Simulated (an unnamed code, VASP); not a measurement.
# Mo2H5: VASP beside the unnamed code

The input INCAR:

```
SYSTEM = Mo2H5
ALGO = Normal ; EDIFF = 1E-6
EDIFFG = -0.04 ; ENCUT = 600
GGA = PE ; IBRION = 2
ISIF = 3 ; ISMEAR = 0
LASPH = .True. ; LCHARG = .False.
LREAL = .False. ; LWAVE = .False.
NELM = 100 ; NSW = 90
PREC = Accurate ; SIGMA = 0.1
```

The input KPOINTS:

```
k-points
0
Gamma
  4 4 4
  0 0 0
```

The input POSCAR:

```
Mo2H5
1.0
    4.0011506100      0.0000000000      0.0000000000
    0.0000000000      4.0011506100      0.0000000000
    0.0000000000      0.0000000000      4.6032072400
H Mo
5 2
Direct
    0.0000000000      0.0000000000      0.1111720800
    0.0000000000      0.0000000000      0.4407222000
    0.0000000000      0.0000000000      0.8504752800
    0.0000000000      0.5000000000      0.9345355700
    0.5000000000      0.0000000000      0.9345355700
    0.0000000000      0.5000000000      0.3054015400
    0.5000000000      0.0000000000      0.3054015400
```

Input for the unnamed code:

```yaml
crystal:
  lattice:
    - [4.00115061, 0.0, 0.0]
    - [0.0, 4.00115061, 0.0]
    - [0.0, 0.0, 4.60320724]
  atoms:
    - { symbol: H, position: [0.0, 0.0, 0.11117208] }
    - { symbol: H, position: [0.0, 0.0, 0.4407222] }
    - { symbol: H, position: [0.0, 0.0, 0.85047528] }
    - { symbol: H, position: [0.0, 0.5, 0.93453557] }
    - { symbol: H, position: [0.5, 0.0, 0.93453557] }
    - { symbol: Mo, position: [0.0, 0.5, 0.30540154] }
    - { symbol: Mo, position: [0.5, 0.0, 0.30540154] }
basis:
  ecutwfc: 420
kpoints:
  mp_grid: { grid: [4, 4, 4] }
hamiltonian:
  xc: pbe
scf:
  occupations: { method: gaussian, width: 0.1 }
  lower_state_search: "off"
output:
  forces: true
  stress: true
  eigenvalues: true
relax:
  adjacent_minimum: "off"
  f_tol: 0.04
  max_steps: 70
  cell: { stress_tol: 0.4 }
```

Alike in both runs: task relaxation of cell and atoms; functional PBE; k mesh 4 × 4 × 4; occupations gaussian, width 0.1 eV; no spin polarisation.

```csv
,VASP,unnamed code
version,VASP 6.6.1,unnamed code
potentials or method,"VASP PAW PBE potentials, release 64 (H, Mo_sv)","scalar-relativistic, plane waves, PAW"
plane-wave cutoff (eV),600,420
valence electrons in the cell,33,33
```

The unnamed code gave:

```
gap on the k mesh at the Fermi level, each at its own relaxed structure (eV) : none
relaxed volume (Å³/atom)                                                     : 14.64
relaxed cell length with the largest relative difference (Å)                 : 7.804
energy change over the relaxation (meV/atom)                                 : -390
```

Task: What did VASP give for the same quantities?

Result: gap on the k mesh at the Fermi level, each at its own relaxed structure (eV): none; relaxed volume (Å³/atom): 12.32; relaxed cell length with the largest relative difference (Å): 6.523; energy change over the relaxation (meV/atom): -366.

A gap of «none» marks a metal or a gap that the smearing closes. One of these differences is far larger than is usual between the two programs; its cause wasn't traced.

Caveats: the k mesh is coarse (spacing up to 0.39 Å⁻¹), so the values aren't converged; the volume moved by over 15 % (VASP).

Time and hardware:

|  | VASP | unnamed code |
| --- | --- | --- |
| wall time | not given | 156 s |
| run on | 1 core | 1 thread |
| processor | Intel Xeon 6975P-C (Granite Rapids) | Intel Xeon at 2.7 GHz |
| launch command | `mpirun -np 1 vasp_std > vasp.out` | `dft run input.yaml --threads 1 --pin off --max-ram 2560MiB --backend cpu --events-out ev --progress --plain --runs-dir out` |

Each run was timed once on a host shared with other jobs, which can slow it. The unnamed code's time covers its whole relaxation, of 42 steps. The unnamed code was a development build.
